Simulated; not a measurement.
CsBr in the rocksalt structure, relaxed with r2SCAN. It is cubic, Fm-3m (No. 225); a = 7.314 Å in the conventional setting, 48.91 Å³ an atom. Cs is surrounded by 6 Br at 3.66 Å; Br is surrounded by 6 Cs at 3.66 Å.

The axes x, y and z are those of this cell:
```yaml
crystal:
  lattice:
    - [0.00000, 3.65696, 3.65696]
    - [3.65696, 0.00000, 3.65696]
    - [3.65696, 3.65696, 0.00000]
  atoms:
    - { symbol: Cs, position: [0.00000, 0.00000, 0.00000] }
    - { symbol: Br, position: [0.50000, 0.50000, 0.50000] }
```

Unstrained: With PBE the gap is 4.349 eV and direct, at Γ. With r2SCAN the gap is 4.908 eV and direct, at Γ. With HSE06 the gap is 5.468 eV and direct, at Γ. Meshes: PBE 6×6×6, r2SCAN 6×6×6, HSE06 4×4×4. Strains are changes of length per length, and xy shears are angles. After each strain the atoms were relaxed again with r2SCAN within the symmetry that the strain leaves, so tilts or polar shifts that break it weren't tested; points keep the names that they have in the unstrained zone. These are computed values for a spin-unpolarised cell that may be hypothetical; none is a measurement.

**Question.** Estimate what uniaxial +5.43 % along x, other directions held does to the gap.

**Answer.** PBE: the gap goes from 4.349 to 4.193 eV (-0.156 eV); with r2SCAN the top three valence levels at Γ, degenerate before, become 2+1 from the top over 61 meV. r2SCAN: the gap goes from 4.908 to 4.748 eV (-0.160 eV). HSE06: the gap goes from 5.468 to 5.300 eV (-0.168 eV). The r2SCAN energy rises by 9.9 meV an atom.

**Question.** Apply xy shear, engineering strain (angle) +3.97 %. How far does the gap move, against the unstrained cell?

**Answer.** PBE: the gap goes from 4.349 to 4.326 eV (-0.023 eV); with r2SCAN the top three valence levels at Γ, degenerate before, become 1+1+1 from the top over 35 meV. r2SCAN: the gap goes from 4.908 to 4.885 eV (-0.023 eV). HSE06: the gap goes from 5.468 to 5.444 eV (-0.024 eV). The r2SCAN energy rises by 0.6 meV an atom.

**Question.** For epitaxial +2.27 % in the xy plane, how far does the free direction move, and what happens to the gap?

**Answer.** The normal strain at zero normal stress is -0.58 %, 0.25 of the in-plane strain with the sign turned. PBE: the gap goes from 4.349 to 4.223 eV (-0.126 eV); with r2SCAN the top three valence levels at Γ, degenerate before, become 1+2 from the top over 43 meV. r2SCAN: the gap goes from 4.908 to 4.779 eV (-0.129 eV). HSE06: the gap goes from 5.468 to 5.334 eV (-0.134 eV).

Spin-orbit coupling is left out.

The meshes of the hybrids are coarse, so their gaps aren't converged to the digits shown.

The splittings at Γ are without spin-orbit coupling, which regroups them where it is of like size or larger.

Wall time of the runs with 2 atoms in the input: PBE single point (4 runs), 1.1 to 5 s each; r2SCAN single point (4 runs), 2.6 to 10 s each; HSE06 single point (4 runs), 25 s to 4 min each. They ran on 2 to 4 threads (processor not recorded). Launch command of the longest: `dft run input.yaml --threads 2 --pin off --max-ram 2211MiB --backend cpu --events-out ev --progress --plain --runs-dir out`. Each time covers all that its run computed. The program was a development build.
